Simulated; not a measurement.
Cd2SeS placed in the structure of Ga2AsP (space group No. 160): a relaxation of cell and atoms (PBEsol). It starts from a supercell of the PBEsol minimum, slightly strained and with each coordinate displaced at random by about 0.06 Å.

```yaml
crystal:
  lattice:
    - [2.1378278685, 1.2173532799, 6.8088632188]
    - [-4.1856629804, 2.378464706, 13.6001397368]
    - [-0.0018552479, -2.4511897051, 6.8123400466]
  atoms:
    - { symbol: Cd, position: [1.0148495863, 0.4942158065, 0.9809401053] }
    - { symbol: Cd, position: [0.518242793, 0.2432359924, 0.4981485735] }
    - { symbol: S, position: [0.632025629, 0.3164924002, 0.612545188] }
    - { symbol: Se, position: [0.1241884299, 0.0653681378, 0.1153726001] }
    - { symbol: Cd, position: [1.0028448463, 0.9889620315, 1.011995403] }
    - { symbol: Cd, position: [0.5218703094, 0.759170382, 0.4761090996] }
    - { symbol: S, position: [0.637987148, 0.8168361828, 0.6059481401] }
    - { symbol: Se, position: [0.0899410936, 0.5721051149, 0.1378197556] }
kpoints:
  mp_grid: { grid: [6, 4, 6] }
hamiltonian:
  xc: pbesol
scf:
  occupations: { method: fermi_dirac, width: 0.05 }
relax:
  f_tol: 0.01
  cell: {}
  max_steps: 120
```

The trajectory has 5 recorded frames, each with positions in Å and forces in eV/Å. The last, and any step after a large change of cell, is solved on a basis re-selected at its cell; pressure is positive in compression.

Step 1: energy 0.0 meV/atom from step 1, largest force component 1.090 eV/Å, pressure +0.54 GPa
```xyz
8
Lattice="2.1378 1.2174 6.8089 -4.1857 2.3785 13.6001 -0.0019 -2.4512 6.8123" Properties=species:S:1:pos:R:3:forces:R:3 pbc="T T T"
Cd    0.0991    0.0064   20.3139   -0.1589   -0.0211    0.1154
Cd    0.0889   -0.0116   10.2302   -0.5850    0.2207    0.2194
S     0.0253    0.0207   12.7806    0.3229   -0.1215   -0.1468
Se   -0.0083    0.0239    2.5206    0.0994   -0.0179    0.1352
Cd   -1.9974    1.0924   27.1723   -0.1251    0.6863   -0.2394
Cd   -2.0628    1.2739   17.1216   -0.5327   -0.8111   -0.1607
S    -2.0562    1.2342   19.5810   -0.1104   -0.6550    0.1828
Se   -2.2026    1.1324    9.3320    1.0898    0.7197   -0.1058
```

Step 2: energy -22.9 meV/atom from step 1, largest force component 0.303 eV/Å, pressure +0.58 GPa
```xyz
8
Lattice="2.1065 1.2112 6.8677 -4.1839 2.3885 13.7324 -0.0074 -2.4219 6.8699" Properties=species:S:1:pos:R:3:forces:R:3 pbc="T T T"
Cd    0.0503    0.0222   20.5266   -0.1388    0.0039   -0.0081
Cd   -0.0298    0.0378   10.3727    0.2032   -0.1945    0.0803
S     0.0177    0.0204   12.8910    0.0691    0.0067    0.0058
Se   -0.0269    0.0189    2.5633    0.2073    0.0065   -0.0291
Cd   -2.0811    1.1325   27.3966   -0.0220    0.2079    0.0625
Cd   -2.0359    1.2307   17.2277   -0.1945    0.3032    0.0265
S    -2.1038    1.1836   19.7322    0.0942   -0.1867    0.1141
Se   -2.0641    1.2712    9.4279   -0.2185   -0.1471   -0.2521
```

Step 3: energy -26.8 meV/atom from step 1, largest force component 0.026 eV/Å, pressure 0.00 GPa
```xyz
8
Lattice="2.1114 1.2204 6.8994 -4.1778 2.4383 13.7851 0.0102 -2.4209 6.8926" Properties=species:S:1:pos:R:3:forces:R:3 pbc="T T T"
Cd    0.0459    0.0396   20.6033   -0.0083    0.0032    0.0177
Cd    0.0148    0.0356   10.4120    0.0019    0.0073   -0.0013
S     0.0324    0.0362   12.9340    0.0075   -0.0071   -0.0099
Se    0.0086    0.0305    2.5587    0.0001   -0.0023    0.0211
Cd   -2.0513    1.2515   27.5054    0.0055    0.0105   -0.0135
Cd   -2.0617    1.2691   17.3120   -0.0025   -0.0064    0.0004
S    -2.0593    1.2488   19.8339   -0.0098    0.0056   -0.0264
Se   -2.0763    1.2645    9.4474    0.0056   -0.0109    0.0116
```

Step 4: energy -26.9 meV/atom from step 1, largest force component 0.002 eV/Å, pressure 0.00 GPa
```xyz
8
Lattice="2.1050 1.2151 6.8836 -4.1999 2.4276 13.7645 0.0014 -2.4288 6.8829" Properties=species:S:1:pos:R:3:forces:R:3 pbc="T T T"
Cd    0.0147    0.0255   20.5712   -0.0007    0.0007   -0.0003
Cd    0.0099    0.0268   10.3947    0.0002    0.0003    0.0013
S     0.0119    0.0261   12.9150    0.0003   -0.0004   -0.0007
Se    0.0076    0.0273    2.5561    0.0009   -0.0001    0.0007
Cd   -2.0859    1.2387   27.4538   -0.0002    0.0010   -0.0010
Cd   -2.0883    1.2432   17.2776   -0.0009   -0.0010    0.0007
S    -2.0883    1.2393   19.7977    0.0002    0.0010   -0.0015
Se   -2.0913    1.2434    9.4381    0.0003   -0.0016    0.0008
```

Step 5: energy -26.9 meV/atom from step 1, largest force component 0.002 eV/Å, pressure 0.00 GPa
```xyz
8
Lattice="2.1050 1.2151 6.8836 -4.1999 2.4276 13.7645 0.0014 -2.4288 6.8829" Properties=species:S:1:pos:R:3:forces:R:3 pbc="T T T"
Cd    0.0147    0.0255   20.5712   -0.0007    0.0007   -0.0003
Cd    0.0099    0.0268   10.3947    0.0002    0.0003    0.0014
S     0.0119    0.0261   12.9150    0.0003   -0.0004   -0.0007
Se    0.0076    0.0273    2.5561    0.0009   -0.0001    0.0006
Cd   -2.0859    1.2387   27.4538   -0.0002    0.0010   -0.0011
Cd   -2.0883    1.2432   17.2776   -0.0009   -0.0010    0.0008
S    -2.0883    1.2393   19.7977    0.0002    0.0010   -0.0015
Se   -2.0913    1.2434    9.4381    0.0003   -0.0015    0.0008
```

The walk took 4 steps and changed the volume by +0.2 %. The last SCF, on a fresh basis, lies 26.9 meV an atom below the first. At the end: space group R3m (No. 160), trigonal; conventional cell a = 4.205 Å, c = 20.649 Å, 26.36 Å³ an atom. Around Cd lie 3 S at 2.55 Å and 1 Se at 2.63 Å; around Cd lie 1 S at 2.52 Å and 3 Se at 2.61 Å; around S lie 4 Cd at 2.52–2.55 Å; around Se lie 4 Cd at 2.61–2.63 Å.

Command: `dft run input.yaml --threads 2 --pin off --max-ram 2211MiB --backend cpu --events-out ev --progress --plain --runs-dir out`. It took 6.1 min on 2 threads of Intel(R) Xeon(R) Processor @ 2.50GHz (Skylake/Cascade Lake) (shared host); peak host memory 1.1 GiB.

(Calculated; spin-unpolarised; the phase may be known or hypothetical.)
